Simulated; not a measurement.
Consider a crystal of BiS2 in space group P4_2/mnm (No. 136), with Bi on 2a; S on 4f.

These are results of DFT PBE, scalar-relativistic, plane waves, PAW, not measurements. Cutoff 420 eV, Γ-centred mesh, Gaussian smearing, no spin polarisation.

The zero of energy is the elements' standard structures at the same level; no fitted shifts are applied.

Q: Which cell and coordinates does it relax to?

A:

Space group P4_2/mnm (No. 136). a = 6.295 Å, b = 6.295 Å, c = 4.287 Å, α = 90.00°, β = 90.00°, γ = 90.00°
```
atom  site  symmetry       x       y       z
  Bi    2a      m.mm  0.0000  0.0000  0.0000
   S    4f      m.2m  0.3082  0.3082  0.0000
```

It has the rutile type. Bi has 6 S at 2.74 Å; S has 3 Bi at 2.74 Å. Another local minimum with the same sites may exist.

Q: Where does its energy lie, and is it a metal?

A: The formation energy is +0.06 eV/atom and the gap on the 6×6×10 mesh of the 6-atom cell is 0 eV (a metal). A positive value: parting into the elements would lower its energy.

The last run used Gaussian smearing of 0.10 eV. Spin–orbit coupling, which can matter for Bi, is left out. The reference form of S is held partly by dispersion forces, which this level lacks. A structure relaxed within its symmetry needn't be a true minimum. Another cell of BiS2 relaxed alike, in I4/mmm, lies 36 meV/atom lower, so this cell isn't the stable form at this level.

Wall times with 6 atoms in the input, where recorded: PBE single point, 5.8 s; PBE cell relaxation (5 runs), 23 s to 3.6 min each. They ran on one thread of Intel Xeon at 2.7 GHz. Launch command: `dft run input.yaml --threads 1 --pin off --max-ram 2560MiB --backend cpu --events-out ev --progress --plain --runs-dir out`. This isn't a like-for-like benchmark. The hosts were shared, and the program was a development build.
